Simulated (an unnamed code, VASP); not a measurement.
One calculation of CuH3, two programs

```
Cu H
1.0
     0.00000    2.77937    2.77937
     2.77937    0.00000    2.77937
     2.77937    2.77937    0.00000
Cu H
2 6
Direct
  0.25000 0.25000 0.25000
  0.75000 0.75000 0.75000
  0.77775 0.22225 0.22225
  0.22225 0.77775 0.77775
  0.22225 0.77775 0.22225
  0.77775 0.22225 0.77775
  0.22225 0.22225 0.77775
  0.77775 0.77775 0.22225
```

Alike in both runs: functional PBE; k mesh 6 × 6 × 6; occupations gaussian, width 0.1 eV; no spin polarisation.

The unnamed code relaxed the structure, and its values are those at the end. VASP's run is a single point on that final structure, the one shown.

|  | VASP | unnamed code |
| --- | --- | --- |
| version | VASP 6.6.1 | unnamed code |
| potentials or method | VASP PAW PBE potentials, release 64 (Cu, H) | scalar-relativistic, plane waves, PAW |
| plane-wave cutoff (eV) | 520 | 420 |
| valence electrons in the cell | 28 | 44 |

The unnamed code gave:

* gap on the k mesh at the Fermi level (eV): none
* pressure (GPa): 0.0
* rms of the force components (eV/Å): 0.000

Question: What did VASP give for the same quantities?

Answer: gap on the k mesh at the Fermi level (eV): none; pressure (GPa): -0.1; rms of the force components (eV/Å): 0.004.

A gap of «none» marks a metal or a gap that the smearing closes. The two sets of potentials don't hold the same shells in valence.

Time and hardware:

- unnamed code: 3.6 s of wall time on 1 thread of an Intel Xeon 6975P-C (Granite Rapids), started by `dft run input.yaml --threads 1 --pin off --max-ram 2048MiB --backend cpu --events-out ev --progress --plain --runs-dir out`.

Each run was timed once on a shared host, so it is rough. The unnamed code's time covers its whole relaxation, of 5 steps. The unnamed code was a development build. These times show the scale of the cost.
